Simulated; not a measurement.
# Notes on VNi₂P₂

```
CELL_PARAMETERS angstrom
0.00455 3.77649 -0.00225
3.76218 0.00455 -0.00511
1.88954 1.89325 -4.42810
ATOMIC_POSITIONS crystal
P 0.37588 0.30961 0.28956
P 0.63426 0.63006 0.74503
Ni 0.73106 0.23280 0.48403
Ni 0.21769 0.73615 0.49230
V 0.97677 0.01103 0.99872
```

Single point with PBE, with U = 6.68 eV and J = 0.68 eV on Ni d, U = 7.3 eV and J = 0.86 eV on V d (all-electron-ortho-atomic projectors), non-collinear spin. Cutoff 420 eV, PAW datasets, 5×5×4 Γ-centred k mesh, fermi-dirac filling (width 0.1 eV).

Magnetic state (reached from a saved solution, and it need not be the lowest): V5 along (0.29, 0.66, -0.69).

Problem. How large are the moments?

Solution. V5 2.35 μB of spin moment in small spheres round the atoms, which read low; net size 2.57 μB a cell.

Problem. Is the cell too large or too small?

Solution. The pressure is 26.1 GPa (compression positive), so with the atoms held at these fractions the cell would first expand; the forces are large, so a full relaxation may end otherwise. The principal stresses 14.6, 30.2, 33.4 GPa differ, so its shape would change too.

Problem. Where is the largest force?

Solution. The largest is on P1: 6.48 eV/Å, components (1.92, -3.42, 5.16). It makes 145° with the line to a nearest neighbour, Ni3 at 1.92 Å, pointing away from it.

Problem. Is there a gap?

Solution. It is a metal, with about 1.7 states/eV a cell as the mean within 0.25 eV of the Fermi level, mostly P p (43 %), Ni d (31 %) and V d (12 %).

Origin: a cell with some sites substituted, so it need not be a known compound. Caveats: the k mesh is coarse if the cell is a metal; atoms or cell far from equilibrium.

The run behind this (5 atoms in its input) took 3.2 min (wall time) on 2 threads (processor not recorded). Command: `dft run input.yaml --threads 2 --pin off --max-ram 5120MiB --backend cpu --events-out ev --progress --plain --runs-dir out`. The program was a development build.
